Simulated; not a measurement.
Crystal: TiAs.

```
Ti As
1.0
     3.58633    0.00000    0.00000
     0.00000    3.58633    0.00000
     0.00000    0.00000    2.80932
Ti As
1 1
Direct
  0.00000 0.00000 0.00000
  0.50000 0.50000 0.00000
```

The cell was built by a generator and needn't be a form met in nature.

```yaml
Program: an electronic-structure code
Task: relaxation of cell and atoms
Functional: PBEsol
Dispersion: D4
Potentials_or_basis: built-in PAW
Cutoff: "420 eV (not typed: the program's choice for these potentials)"
k_mesh: 8 × 8 × 9
Occupations: fermi-dirac, width 0.05 eV
Spin: no spin polarisation
```

At the start: volume 18.07 Å³/atom.

Q: Where does the relaxation end?

A: It ends after 4 steps and the volume is 17.94 Å³/atom (-0.7 %); space group P4/mmm (No. 123, to 0.05 Å).

Step by step:
| step | energy change (eV) | largest force (eV/Å) | volume (Å³) |
| --- | --- | --- | --- |
| 1 | 0.0000 | 0.0000 | 36.13 |
| 2 | -0.0041 | 0.0000 | 35.93 |
| 3 | -0.0042 | 0.0000 | 35.89 |
| 4 | -0.0042 | 0.0000 | 35.89 |

Final structure:
```cif
data_structure
_symmetry_space_group_name_H-M 'P 1'
_symmetry_Int_Tables_number 1
_cell_length_a 3.5631
_cell_length_b 3.5631
_cell_length_c 2.8267
_cell_angle_alpha 90.000
_cell_angle_beta 90.000
_cell_angle_gamma 90.000
_cell_volume 35.89
loop_
_atom_site_label
_atom_site_type_symbol
_atom_site_fract_x
_atom_site_fract_y
_atom_site_fract_z
_atom_site_occupancy
Ti1 Ti 0.00000 0.00000 0.00000 1
As1 As 0.50000 0.50000 0.00000 1
```

Caveat: the plane-wave basis is chosen anew once the cell has moved, so the energies of steps on either side of that aren't comparable; pairwise dispersion overbinds metals, which lowers pressure and volume; the PAW data sets come from PBE, with cores solved anew for the run's functional, which leaves a small shift of forces and pressure.

Cost: the PBEsol+D4 cell relaxation behind this (2 atoms in its input) needed 7.6 s of wall time on 2 threads of Arm Neoverse V1, with a peak memory of 0.36 GiB. Launch command: `dft run input.yaml --threads 2 --pin off --max-ram 5632MiB --backend cpu --events-out ev --progress --plain --runs-dir out`. The host was shared, and the program was a development build.
